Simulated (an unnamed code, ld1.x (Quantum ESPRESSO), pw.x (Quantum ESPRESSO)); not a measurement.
## Mg: does the TM potential hold in the solid?

| Property | Result |
| --- | --- |
| Element | magnesium (Mg) |
| Generator | ld1.x (Quantum ESPRESSO) 7.5 |
| Type | norm-conserving Troullier–Martins (Kleinman–Bylander form) |
| Functional | PBEsol |
| Relativity | scalar-relativistic |
| Frozen core | [Ne] |
| Valence charge | 2 |
| Reference configuration | 3s2 3p0 |
| Partial waves | 3s (bound): rc 2.60 bohr; 3p (bound, empty): rc 3.70 bohr; 3d channel at -0.05 Ry: rc 3.85 bohr |
| Local potential | the d channel |
| Core correction | none |

Atomic tests: cutoffs needed: 6 Ry and 15 Ry (the cutoffs (Ry, on a coarse ladder) from which the occupation-weighted sum of valence levels, in a spherical-Bessel basis at the reference potential, stays within 10 and 1 mRy of its value at 400 Ry); ghost test: no extra level below or beside the all-electron valence levels (s, p, d, f tested) (spherical-Bessel basis up to 400 Ry, 20 bohr box); largest excitation error: +64 meV (all-electron minus pseudo) for 3s0 3p1, out of 5 test configurations.

Crystal test: bcc Mg in pw.x 7.5, no spin, 13³ k-points, Fermi–Dirac smearing 0.01 Ry, cutoffs 35/140 Ry. The reference is all-electron LAPW (unnamed code) with the same functional, mesh and smearing; V0 and B0 come from Birch–Murnaghan fits to the pressures at five volumes. Errors are pseudo minus all-electron; Δ is the rms difference of the E(V) curves that follow from these fits, minima aligned, over ±6 % about the mean V0. Mesh and smearing are coarse, so the numbers serve the comparison and aren't converged zero-temperature values; the lattice is a test structure that the element need not adopt.

| V (Å³/atom) | P all-electron (GPa) | P pseudo (GPa) |
| --- | --- | --- |
| 21.324 | 2.25 | 2.33 |
| 21.885 | 1.14 | 1.25 |
| 22.446 | 0.16 | 0.30 |
| 23.007 | -0.70 | -0.54 |
| 23.568 | -1.46 | -1.29 |

All-electron: a0 = 3.559 Å (V0 = 22.55 Å³/atom), B0 = 36.1 GPa.

Pseudopotential: mean pressure error (GPa): +0.13; a0 (Å): 3.564; a0 error (%): +0.14; B0 error (%): -3.9; Δ (meV/atom): 0.7. The largest radius (3.85 bohr) exceeds half the bond length (2.91 bohr), so the spheres overlap, which is one possible source of error among others.

Problem. At the middle volume, how do free energy and pressure move when the wave cutoff is lowered (ecutrho kept at four times it)?

Solution.

| cutoff (Ry) | shift of F (meV/atom) | shift of P (GPa) |
| --- | --- | --- |
| 16 | +4.4 | -0.10 |
| 21 | +0.6 | -0.01 |
| 28 | +0.3 | +0.00 |

The run at the middle volume (84 k-points, 7 iterations) took about 3.4 s on one core of a shared host (Neoverse-V2, 96 threads, 742 GiB, load 44).
